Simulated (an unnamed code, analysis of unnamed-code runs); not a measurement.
## A hop of Cl in SrCl2 (Fm-3m), charge +1

How high is the barrier when Cl changes place in SrCl2 (Fm-3m)? The case: V_Cl hop (3.5 Å), charge +1, in a cell of 108 host atoms with 1 Cl taken out.

Program: the unnamed code. Level of theory: plane-wave PAW DFT, PBEsol; nudged elastic band between two relaxed defect structures at fixed charge in a uniform background. Results are calculated unless marked as measured.

### 1. The structure

The cell holds 107 atoms: 36 Sr and 71 Cl. Cell: a = 14.653 Å, b = 14.653 Å, c = 19.538 Å, α = 60.0°, β = 60.0°, γ = 60.0°. It derives from SrCl2 (space group Fm-3m). Nearest the centre at fractional (0.333, 0.500, 0.500): Cl17 at 1.73 Å, Sr66 at 2.44 Å, Sr55 at 2.44 Å, Cl53 at 3.86 Å, Cl20 at 3.86 Å, Cl65 at 3.86 Å, Cl33 at 3.86 Å, Cl41 at 3.86 Å. The cell carries charge +1.

The cell's shortest repeat is 14.7 Å.

### 2. Relaxation of the start point, charge +1

A barrier is counted from a minimum, so both ends are relaxed first. Small random displacements break the symmetry of the ideal sites, so that the defect can distort if it gains by it. The charge of +1 is set by the electron count, and a uniform background keeps the cell neutral.

qp1_c108k1s.start/input.yaml

```yaml
crystal:
  lattice:
    - [0.0, 10.36148752, 10.36148752]
    - [10.36148752, 0.0, 10.36148752]
    - [13.81531669, 13.81531669, 0.0]
  atoms:
    - { symbol: Sr, position: [0.0, 0.0, 0.0] }
    - { symbol: Cl, position: [0.25, 0.25, 0.1875] }
[... 2 atom lines left out ...]
    - { symbol: Cl, position: [0.25, 0.25, 0.4375] }
[... 1 atom line left out ...]
    - { symbol: Sr, position: [0.0, 0.0, 0.5] }
    - { symbol: Cl, position: [0.25, 0.25, 0.6875] }
[... 5 atom lines left out ...]
    - { symbol: Cl, position: [0.25, 0.58333333, 0.1875] }
[... 2 atom lines left out ...]
    - { symbol: Cl, position: [0.25, 0.58333333, 0.4375] }
[... 1 atom line left out ...]
    - { symbol: Sr, position: [0.0, 0.33333333, 0.5] }
    - { symbol: Cl, position: [0.25, 0.58333333, 0.6875] }
    - { symbol: Cl, position: [0.08333333, 0.41666667, 0.5625] }
    - { symbol: Sr, position: [0.0, 0.33333333, 0.75] }
[... 1 atom line left out ...]
    - { symbol: Cl, position: [0.08333333, 0.41666667, 0.8125] }
[... 1 atom line left out ...]
    - { symbol: Cl, position: [0.25, 0.91666667, 0.1875] }
[... 2 atom lines left out ...]
    - { symbol: Cl, position: [0.25, 0.91666667, 0.4375] }
    - { symbol: Cl, position: [0.08333333, 0.75, 0.3125] }
    - { symbol: Sr, position: [0.0, 0.66666667, 0.5] }
[... 1 atom line left out ...]
    - { symbol: Cl, position: [0.08333333, 0.75, 0.5625] }
    - { symbol: Sr, position: [0.0, 0.66666667, 0.75] }
[... 5 atom lines left out ...]
    - { symbol: Sr, position: [0.33333333, 0.0, 0.25] }
    - { symbol: Cl, position: [0.58333333, 0.25, 0.4375] }
[... 2 atom lines left out ...]
    - { symbol: Cl, position: [0.58333333, 0.25, 0.6875] }
    - { symbol: Cl, position: [0.41666667, 0.08333333, 0.5625] }
    - { symbol: Sr, position: [0.33333333, 0.0, 0.75] }
[... 1 atom line left out ...]
    - { symbol: Cl, position: [0.41666667, 0.08333333, 0.8125] }
[... 1 atom line left out ...]
    - { symbol: Cl, position: [0.58333333, 0.58333333, 0.1875] }
[... 1 atom line left out ...]
    - { symbol: Sr, position: [0.33333333, 0.33333333, 0.25] }
    - { symbol: Cl, position: [0.58333333, 0.58333333, 0.4375] }
    - { symbol: Cl, position: [0.41666667, 0.41666667, 0.3125] }
    - { symbol: Sr, position: [0.33333333, 0.33333333, 0.5] }
[... 1 atom line left out ...]
    - { symbol: Sr, position: [0.33333333, 0.33333333, 0.75] }
[... 1 atom line left out ...]
    - { symbol: Cl, position: [0.41666667, 0.41666667, 0.8125] }
[... 3 atom lines left out ...]
    - { symbol: Sr, position: [0.33333333, 0.66666667, 0.25] }
[... 1 atom line left out ...]
    - { symbol: Cl, position: [0.41666667, 0.75, 0.3125] }
    - { symbol: Sr, position: [0.33333333, 0.66666667, 0.5] }
[... 1 atom line left out ...]
    - { symbol: Cl, position: [0.41666667, 0.75, 0.5625] }
    - { symbol: Sr, position: [0.33333333, 0.66666667, 0.75] }
[... 8 atom lines left out ...]
    - { symbol: Sr, position: [0.66666667, 0.0, 0.5] }
[... 1 atom line left out ...]
    - { symbol: Cl, position: [0.75, 0.08333333, 0.5625] }
[... 6 atom lines left out ...]
    - { symbol: Sr, position: [0.66666667, 0.33333333, 0.25] }
    - { symbol: Cl, position: [0.91666667, 0.58333333, 0.4375] }
    - { symbol: Cl, position: [0.75, 0.41666667, 0.3125] }
    - { symbol: Sr, position: [0.66666667, 0.33333333, 0.5] }
    - { symbol: Cl, position: [0.91666667, 0.58333333, 0.6875] }
    - { symbol: Cl, position: [0.75, 0.41666667, 0.5625] }
[... 6 atom lines left out ...]
    - { symbol: Sr, position: [0.66666667, 0.66666667, 0.25] }
    - { symbol: Cl, position: [0.91666667, 0.91666667, 0.4375] }
[... 1 atom line left out ...]
    - { symbol: Sr, position: [0.66666667, 0.66666667, 0.5] }
[... 4 atom lines left out ...]
    - { symbol: Cl, position: [0.75, 0.75, 0.8125] }
total_charge: 1
basis:
  ecutwfc: 420
  xc_grid: 2
hamiltonian:
  xc: pbesol
kpoints:
  mp_grid: { grid: [1, 1, 1], shift: [0.25, 0.25, 0.25] }
scf:
  occupations: { method: fixed }
  max_iter: 150
output:
  forces: true
relax:
  f_tol: 0.02
  max_steps: 70
  random_displacement: { amplitude: 0.03, seed: 2484 }
```

Command:

```console
dft run input.yaml --threads 32 --pin off --max-ram 84787MiB --backend cuda --events-out ev --progress --plain --runs-dir out --max-vram 78GiB
```

Numbers of over 12 decimals in the logs are rounded to 6 here.

The program printed:

```text
[...]
Engine: dft, aarch64-unknown-linux-gnu
[...]
Pseudopotential: Sr, paw, valence charge 10, recommended cutoff 420 eV (normal), Sr.paw
Pseudopotential: Cl, paw, valence charge 7, recommended cutoff 420 eV (normal), Cl.paw
Functional definition: PBEsol
[...]
Crystal: 107 atoms, lattice volume = 2966.437 Å³
Basis set: ecut = 420 eV, 58097 PW (Γ), exchange–correlation on 200×200×270 points (8 copies of the dense FFT grid, shifted against one another)
Bands: 535, of which v1, the nominal top of the filled ones, is band 428 counted from 1 (427 counted from 0)
[...]
k-points: 1
[...]
Functional: x = pbesol(κ = 0.804, μ = 0.123457), c = pbesol(β = 0.046)
[...]
SCF iter   2: F=—  HF=-201310.665996 eV  |F-HF|=—  |Δ(HF+E_count)|=   1.60e-1  Δρ=1.35e-3  dr2=1.17e-1  ethr=8.20e-5  ⟨swp⟩=5.0  Hψ=851  notcnv=0  defer=105
[...]
SCF 1 converged in 7 iterations: F = -201310.665454 eV  dr2 = 6.72e-7
[...]
relax step   1: F+E_penalty+E_count = -201310.66545400 eV  Δ(F+E_penalty+E_count) = +0.000e0 eV  max|allowed force component| = 7.501e-1 eV/Å  Δτ_max = 0.0000 Å  (7 SCF iters, dr2 threshold 1.00e-5 eV [...]
[...]
SCF iter   2: F=—  HF=-201311.611953 eV  |F-HF|=—  |Δ(HF+E_count)|=   2.71e-1  Δρ=1.95e-3  dr2=1.40e-1  ethr=1.15e-4  ⟨swp⟩=4.0  Hψ=834  notcnv=0  defer=105
[...]
SCF iter   7: F=-201311.590940 eV  HF=-201311.590939 eV  |F-HF|=1.25e-6  |Δ(HF+E_count)|=   1.78e-5  Δρ=3.07e-6  dr2=5.87e-7  ethr=9.34e-10  ⟨swp⟩=2.0  Hψ=1721  notcnv=0
[...]
SCF 4 converged in 6 iterations: F = -201311.868686 eV  dr2 = 6.03e-8
[...]
relax step   4: F+E_penalty+E_count = -201311.86868624 eV  Δ(F+E_penalty+E_count) = -8.377e-3 eV  max|allowed force component| = 8.209e-3 eV/Å  Δτ_max = 0.0223 Å  (6 SCF iters, accepted)
SCF converged after 6 iterations
[...]
```

Run time: 4.7 s. Hardware: 1 × NVIDIA GB200 with 32 threads of Arm Neoverse V2, shared host; peak memory 1.6 GiB; 15 s of CPU time.

Relaxation path:

```csv
step,energy less that of the first step (eV),largest force component (eV/Å)
1,0.0000,0.7501
2,-0.9255,0.2854
3,-1.1949,0.0345
4,-1.2032,0.0082
```

The atoms that moved most (Å, from the sites as typed, ahead of the random displacement, the mean shift of all atoms taken out):

```csv
atom,dx,dy,dz,length
Cl44,0.003,-0.295,-0.005,0.295
Cl20,-0.293,0.004,-0.005,0.293
Cl41,0.292,-0.001,0.001,0.292
Cl17,-0.003,0.291,0.001,0.291
Cl53,0.002,0.003,-0.290,0.290
Cl8,0.003,0.002,0.289,0.289
Sr57,0.140,0.141,-0.146,0.246
Sr55,-0.129,-0.129,-0.125,0.221
```

Neighbours of Cl17 at the end:

```csv
atom,distance (Å)
Sr55,2.928
Sr66,2.930
Sr63,3.151
Sr31,3.168
Cl33,3.483
Cl21,3.483
Cl54,3.489
Cl65,3.491
```

Numbers from this step:

```yaml
free_energy: -201311.8687 eV
r_m_s_move_of_the_farther_half_of_the_atoms: 0.03568 Å
largest_move_from_the_ideal_geometry_of_this_structure_a_common_shift_of_the_far_atoms_taken_out: 0.2935 Å
```

The relaxation gained 1.203 eV and ended with a largest force component of 0.0082 eV/Å.

### 3. Relaxation of the end point, charge +1

The end point is relaxed in the same cell and settings, so that the two energies compare. Atoms more than 3.2 Å from the middle of the hop start where the first relaxation left them, the nearer ones on or close to their ideal places, with small random displacements.

qp1_c108k1s.end/input.yaml

```yaml
crystal:
  lattice:
    - [0.0, 10.36148752, 10.36148752]
    - [10.36148752, 0.0, 10.36148752]
    - [13.81531669, 13.81531669, 0.0]
  atoms:
    - { symbol: Sr, position: [0.00013894, -0.00033385, 0.00032193] }
    - { symbol: Cl, position: [0.25055952, 0.25003131, 0.18684454] }
[... 5 atom lines left out ...]
    - { symbol: Cl, position: [0.26400784, 0.26358268, 0.67733735] }
[... 8 atom lines left out ...]
    - { symbol: Cl, position: [0.416667, 0.416667, 0.5625] }
[... 2 atom lines left out ...]
    - { symbol: Cl, position: [0.26416157, 0.56839968, 0.677355] }
    - { symbol: Cl, position: [0.08301827, 0.41524171, 0.56195572] }
[... 11 atom lines left out ...]
    - { symbol: Cl, position: [0.08311075, 0.75185103, 0.56185052] }
[... 7 atom lines left out ...]
    - { symbol: Cl, position: [0.56930031, 0.26378917, 0.44813593] }
[... 11 atom lines left out ...]
    - { symbol: Cl, position: [0.56948538, 0.56892929, 0.44832676] }
    - { symbol: Cl, position: [0.41582692, 0.4152261, 0.31171817] }
    - { symbol: Sr, position: [0.33333333, 0.33333333, 0.5] }
[... 7 atom lines left out ...]
    - { symbol: Sr, position: [0.33484533, 0.6647753, 0.25098541] }
[... 1 atom line left out ...]
    - { symbol: Cl, position: [0.41619221, 0.75249961, 0.31188681] }
    - { symbol: Sr, position: [0.33333333, 0.66666667, 0.5] }
[... 40 atom lines left out ...]
    - { symbol: Cl, position: [0.75078703, 0.75029848, 0.81109539] }
total_charge: 1
basis:
  ecutwfc: 420
  xc_grid: 2
hamiltonian:
  xc: pbesol
kpoints:
  mp_grid: { grid: [1, 1, 1], shift: [0.25, 0.25, 0.25] }
scf:
  occupations: { method: fixed }
  max_iter: 150
output:
  forces: true
relax:
  f_tol: 0.02
  max_steps: 70
  random_displacement: { amplitude: 0.01, seed: 2484 }
```

The program printed:

```text
[...]
Crystal: 107 atoms, lattice volume = 2966.437 Å³
Basis set: ecut = 420 eV, 58097 PW (Γ), exchange–correlation on 200×200×270 points (8 copies of the dense FFT grid, shifted against one another)
Bands: 535, of which v1, the nominal top of the filled ones, is band 428 counted from 1 (427 counted from 0)
[...]
k-points: 1
[...]
SCF iter   2: F=—  HF=-201310.231334 eV  |F-HF|=—  |Δ(HF+E_count)|=   1.61e-1  Δρ=1.30e-3  dr2=9.66e-2  ethr=7.92e-5  ⟨swp⟩=5.0  Hψ=862  notcnv=0  defer=105
[...]
SCF 1 converged in 7 iterations: F = -201310.227209 eV  dr2 = 8.73e-7
[...]
relax step   1: F+E_penalty+E_count = -201310.22720896 eV  Δ(F+E_penalty+E_count) = +0.000e0 eV  max|allowed force component| = 1.024e0 eV/Å  Δτ_max = 0.0000 Å  (7 SCF iters, dr2 threshold 1.00e-5 eV, [...]
[...]
SCF 4 converged in 6 iterations: F = -201311.868424 eV  dr2 = 3.66e-8
relax step   4: F+E_penalty+E_count = -201311.86842391 eV  Δ(F+E_penalty+E_count) = -1.067e-2 eV  max|allowed force component| = 1.317e-2 eV/Å  Δτ_max = 0.0276 Å  (6 SCF iters, accepted)
SCF converged after 6 iterations
[...]
```

Run time: 5.1 s. Hardware: 1 × NVIDIA GB200 with 32 threads; peak memory 1.5 GiB; 15 s of CPU time.

Step by step:

```csv
step,energy less that of the first step (eV),largest force component (eV/Å)
1,0.0000,1.0240
2,-1.2593,0.3511
3,-1.6305,0.0474
4,-1.6412,0.0132
```

The atoms that moved most (Å, from the sites as typed, ahead of the random displacement):

```csv
atom,dx,dy,dz,length
Cl54,0.318,0.019,0.025,0.319
Cl20,0.315,0.018,0.025,0.317
Cl65,-0.023,0.014,-0.314,0.315
Cl8,-0.021,0.014,-0.312,0.313
Cl21,0.018,0.010,0.305,0.306
Cl33,-0.304,0.015,-0.020,0.305
Cl41,-0.304,0.015,-0.019,0.305
Cl53,0.016,0.010,0.304,0.305
```

Neighbours of Cl17 at the end:

```csv
atom,distance (Å)
Sr66,2.924
Sr55,2.925
Sr57,3.157
Sr90,3.173
Cl41,3.483
Cl53,3.484
Cl20,3.489
Cl8,3.490
```

This step gave:

- free energy: -201311.8684 eV
- r.m.s. move of the farther half of the atoms: 0.03801 Å
- largest move from the ideal geometry of this structure, a common shift of the far atoms taken out: 0.3012 Å

The relaxation gained 1.641 eV and ended with a largest force component of 0.013 eV/Å. The end lies within 1 meV of the start.

(Continued in part 2 of 2.)

[Logs are printed without paths, hosts, clocks, repeated set-up lines and the standing remarks that a program may print on its own settings, such as how far it seeks lower states.]

[Hosts, paths, dates, database ids (printed as entryN), source tags and the programs' standing remarks are cut or masked in the printed files.]
